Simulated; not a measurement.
Theory: DFT PBE, scalar-relativistic, plane waves, PAW. Settings: cutoff 420 eV, Γ-centred meshes spaced at most about 0.3 Å⁻¹, and about 0.25 Å⁻¹ or finer for metals (2π included), Gaussian smearing. Spin is collinear.

These are static total energies at zero pressure.

Question: Order these relaxed structures of VSeS₄ by energy, lowest first, with the energy over the lowest of them.
A.
(opposed, unequal moments (V +2.5, Se -0.5 μB))
```
V S Se
1.0
     0.00000    3.71547    3.71547
     3.71547    0.00000    3.71547
     3.71547    3.71547    0.00000
V S Se
1 4 1
Direct
  0.00000 0.00000 0.00000
  0.62750 0.62750 0.62750
  0.11749 0.62750 0.62750
  0.62750 0.11749 0.62750
  0.62750 0.62750 0.11749
  0.25000 0.25000 0.25000
```

B.
(parallel moments up to 0.5 μB)
```
V Se S
1.0
     2.95209    0.00000    0.00000
     0.00000    2.95209    0.00000
     0.00000    0.00000   13.65976
V Se S
1 1 4
Direct
  0.00000 0.00000 0.00000
  0.50000 0.50000 0.50000
  0.50000 0.50000 0.10235
  0.00000 0.00000 0.62712
  0.00000 0.00000 0.37288
  0.50000 0.50000 0.89765
```

Answer: B (0 meV/atom), A (724 meV/atom). Forms: B P4/mmm; A F-43m. Counting S or Se atoms around V (for each partner element, those within 1.25 times its shortest distance or 1.15 times the sum of covalent radii, where it is the nearest in units of that sum or under 1.3): B has V 8; A has V 16. Both come from invented guesses. Even the lowest of the cells shown lies +0.23 eV/atom against the elements.

Weakly bound directions are ill-defined at this level, which has no dispersion term (P4/mmm), and this can change margins and order among such cells. No Hubbard U is applied to the 3d shell of V. The magnetic state reached may not be the lowest. Cells relaxed within their symmetry can be saddle points. Some structure types and database cells were kept out of the candidates from the start, so a known form may be missing.
